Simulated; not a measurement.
**Calculated ¹⁷O NMR of the central transition for SnO₂**

Cell: a measured structure from the Crystallography Open Database (COD) whose atoms were relaxed with PBE, the cell held.

Space group P4_2/mnm (No. 136); a = 4.7380, c = 3.1865 Å.

| site | Wyckoff | site symmetry | x | y | z |
| --- | --- | --- | --- | --- | --- |
| Sn | 2a | m.mm | 0.0000 | 0.0000 | 0.0000 |
| O | 4f | m.2m | 0.3054 | 0.3054 | 0.0000 |

One atom of each set is listed.

Method: Kohn–Sham DFT, PBEsol, plane waves and PAW, scalar-relativistic, 420 eV cutoff, Γ-centred 7×7×9 k-points, Fermi–Dirac smearing 0.02 eV.

¹⁷O has I = 5/2 and Q = -25.58 mb (Pyykkö 2018); at 23.5 T its Larmor frequency is ν₀ = 135.7 MHz. Only the quadrupole interaction is simulated: positions count from each site's isotropic chemical shift, and J coupling is left out, as are shift anisotropy and dipolar coupling, which fast spinning averages.

**Question.** Simulate the second-order pattern (fast magic-angle spinning, Gaussian broadening 0.1 kHz) of site O (3 Sn at 2.05–2.06 Å).

**Answer.** The calculation gives C_Q = 6.51 MHz and η = 0.14, so ν_Q = 0.977 MHz and the centre of gravity lies at -13.9 ppm (-1.89 kHz).

| offset (kHz) | height |
| --- | --- |
| -4.920 | 0 |
| -4.800 | 0 |
| -4.679 | 4 |
| -4.559 | 6 |
| -4.438 | 6 |
| -4.318 | 6 |
| -4.197 | 7 |
| -4.077 | 7 |
| -3.957 | 7 |
| -3.836 | 7 |
| -3.716 | 7 |
| -3.595 | 7 |
| -3.475 | 8 |
| -3.354 | 8 |
| -3.234 | 9 |
| -3.113 | 30 |
| -2.993 | 54 |
| -2.873 | 74 |
| -2.752 | 86 |
| -2.632 | 63 |
| -2.511 | 55 |
| -2.391 | 50 |
| -2.270 | 48 |
| -2.150 | 46 |
| -2.030 | 46 |
| -1.909 | 45 |
| -1.789 | 46 |
| -1.668 | 47 |
| -1.548 | 48 |
| -1.427 | 50 |
| -1.307 | 54 |
| -1.186 | 59 |
| -1.066 | 68 |
| -0.946 | 91 |
| -0.825 | 100 |
| -0.705 | 75 |
| -0.584 | 61 |
| -0.464 | 18 |
| -0.343 | 0 |
| -0.223 | 0 |

At O V_zz stands upright on the plane through its three neighbours (within 1°).

At this cell the principal stresses reach 5 GPa in size with PBEsol, which can matter for small gradients. Without spin–orbit coupling (the program notes it for Sn) the gradients can shift by some per cent, and by up to a factor of two, as the program warns.

The run took 6.5 s of wall time (6 s of CPU time) and 0.45 GiB at its peak, on 1 thread of Intel Xeon 6975P-C (Granite Rapids) (x86_64; 16 cores open to the job, memory cap 3.0 GiB, no GPU), a shared host with a load of 1.7 a core.
